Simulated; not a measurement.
# Polymorphs of BiP

Method: DFT PBE, scalar-relativistic, plane waves, PAW. Settings: cutoff 420 eV, Γ-centred meshes spaced at most about 0.3 Å⁻¹, and about 0.25 Å⁻¹ or finer for metals (2π included), Gaussian smearing. No spin polarisation.

Energies over the elements count from the elements' standard structures at the same level, with no fitted energy shifts. The references include black phosphorus.

Temperature and zero-point effects are left out. Only the structures computed here compete, so a lower one can exist. Weakly bound directions are ill-defined at this level, which has no dispersion term (Cmcm at 26.3 Å³/atom), and this can change margins and order among such cells. These runs have no spin–orbit coupling, which can matter for Bi. Kohn–Sham gaps at this level usually fall short of measured ones. The missing spin–orbit coupling can work the other way here. The zero gap of P4_2/mmc may come from the functional, which often closes small gaps. The reference form of P is held partly by dispersion forces, which this level lacks.

Invented guesses were relaxed alike, and ends that match in structure were merged. ΔE counts from the first row. Coordination counts P atoms around Bi (those within 1.25 times the shortest such distance or 1.15 times the sum of covalent radii). The ends were matched against large subsets of the Crystallography Open Database and the Materials Project, so a missing match doesn't prove that a structure is unreported.

```json
{"#": "1", "reached from": "random cell with space group Ama2", "type and space group": "Cmcm (No. 63)", "atoms": "4", "Å³/atom": "26.3", "coordination": "Bi 2", "ΔE (meV/atom)": "0", "gap on mesh (eV)": "0.00", "in databases": "no match"}
{"#": "2", "reached from": "close-packed anion layers stacked AB", "type and space group": "wurtzite, P6_3mc (No. 186)", "atoms": "4", "Å³/atom": "32.2", "coordination": "Bi 4", "ΔE (meV/atom)": "106", "gap on mesh (eV)": "0.19", "in databases": "no match"}
{"#": "3", "reached from": "CrB type (Cmcm)", "type and space group": "Cmcm (No. 63)", "atoms": "4", "Å³/atom": "29.9", "coordination": "Bi 1", "ΔE (meV/atom)": "212", "gap on mesh (eV)": "0.00", "in databases": "no match"}
{"#": "4", "reached from": "ordered vacancies on the anion sites of fluorite", "type and space group": "P4_2/mmc (No. 131)", "atoms": "4", "Å³/atom": "30.2", "coordination": "Bi 4", "ΔE (meV/atom)": "383", "gap on mesh (eV)": "0.00", "in databases": "no match"}
```

The lowest: Space group Cmcm (No. 63), orthorhombic, a = 5.588 Å, b = 11.320 Å, c = 3.325 Å. Bi is surrounded by 2 P at 2.90 Å and 4 Bi at 3.32–3.45 Å; P has 2 P at 2.23 Å and 2 Bi at 2.90 Å. Its energy over the elements is +0.08 eV/atom. A positive value: parting into the elements would lower its energy. An observed structure of this formula, if there is one, may be missing.

```
Bi P
1.0
     2.79392   -5.66017    0.00000
     2.79392    5.66017    0.00000
     0.00000    0.00000    3.32467
Bi P
2 2
Direct
  0.86627 0.13373 0.75000
  0.13373 0.86627 0.25000
  0.56584 0.43416 0.25000
  0.43416 0.56584 0.75000
```

The second: Space group P6_3mc (No. 186), hexagonal, a = 4.905 Å, c = 6.173 Å. Bi is surrounded by 4 P at 2.71–2.86 Å; around P lie 4 Bi at 2.71–2.86 Å. Counting P atoms around Bi, the first has Bi 2 and the second has Bi 4. The first holds P–P chains (shortest 2.23 Å); in the second the shortest P–P distance is 4.19 Å. Cells relaxed within their symmetry can be saddle points. Some structure types and database cells were kept out of the candidates from the start, so a known form may be missing.
